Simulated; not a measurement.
Method: DFT PBE, scalar-relativistic, plane waves, PAW. Settings: cutoff 420 eV, Γ-centred meshes spaced at most about 0.3 Å⁻¹ (2π included), Gaussian smearing. No spin polarisation in the final relaxations.

Formation energies are uncorrected and refer to the elements' standard structures at the same level (N₂ as a molecule).

A relaxed structure of Sc3GaN4 has 11.13 Å³/atom, −1.378 eV/atom against the elements, a gap of 0.28 eV on its mesh:

```cif
data_structure
_symmetry_space_group_name_H-M 'P 1'
_symmetry_Int_Tables_number 1
_cell_length_a 3.1638
_cell_length_b 3.1638
_cell_length_c 8.8973
_cell_angle_alpha 90.000
_cell_angle_beta 90.000
_cell_angle_gamma 90.000
_cell_volume 89.06
loop_
_atom_site_label
_atom_site_type_symbol
_atom_site_fract_x
_atom_site_fract_y
_atom_site_fract_z
_atom_site_occupancy
Sc1 Sc 0.50000 0.50000 0.24353 1
Sc2 Sc 0.00000 0.00000 0.50000 1
Sc3 Sc 0.50000 0.50000 0.75647 1
Ga1 Ga 0.00000 0.00000 0.00000 1
N1 N 0.00000 0.00000 0.24520 1
N2 N 0.50000 0.50000 0.50000 1
N3 N 0.00000 0.00000 0.75480 1
N4 N 0.50000 0.50000 0.00000 1
```

Question: Al takes the place of Ga on the same sites, and the cell is relaxed. What changes?

Answer: Sc3AlN4 has a = 3.142 Å, c = 8.793 Å: 10.85 Å³/atom, −1.631 eV/atom against the elements, a gap of 0.16 eV on its mesh. The volume per atom changes by -2.5 % and the formation energy by -0.253 eV/atom (from unrounded values). The gap narrows by 0.12 eV. Covalent radii: Ga 1.22 Å, Al 1.21 Å; electronegativities 1.81 and 1.61. Sc on a site of symmetry 4mm has 6 N at 2.12–2.28 Å and 4 Al at 3.07 Å; Sc on a site of symmetry 4/mmm has 6 N at 2.22–2.31 Å; Al has 2 N at 2.08 Å, 4 N at 2.22 Å and 8 Sc at 3.07 Å; N on a site of symmetry 4/mmm is surrounded by 6 Sc at 2.22–2.28 Å; 2 more sites not described.

```yaml
crystal:
  lattice:
    - [3.14216, 0.00000, 0.00000]
    - [0.00000, 3.14216, 0.00000]
    - [0.00000, 0.00000, 8.79278]
  atoms:
    - { symbol: Sc, position: [0.00000, 0.00000, 0.74092] }
    - { symbol: Sc, position: [0.50000, 0.50000, 0.00000] }
    - { symbol: Sc, position: [0.00000, 0.00000, 0.25908] }
    - { symbol: Al, position: [0.50000, 0.50000, 0.50000] }
    - { symbol: N, position: [0.00000, 0.00000, 0.00000] }
    - { symbol: N, position: [0.50000, 0.50000, 0.26299] }
    - { symbol: N, position: [0.00000, 0.00000, 0.50000] }
    - { symbol: N, position: [0.50000, 0.50000, 0.73701] }
```

The two cells were relaxed from separate starts that ended on the same group and sites; neither need be the stable form of its compound. Kohn–Sham gaps at this level usually fall short of measured ones. Cells relaxed within their symmetry can be saddle points.

Of two of the runs behind this (PBE cell relaxation; inputs of 8 atoms), the shorter took 25 s of wall time and the longer 30 s, on one thread of Intel Xeon 6975P-C (Granite Rapids) or Intel Xeon Platinum 8488C (Sapphire Rapids). Launch command: `dft run input.yaml --threads 1 --pin off --max-ram 2560MiB --backend cpu --events-out ev --progress --plain --runs-dir out`. The hosts were shared with other jobs. The program was a development build.
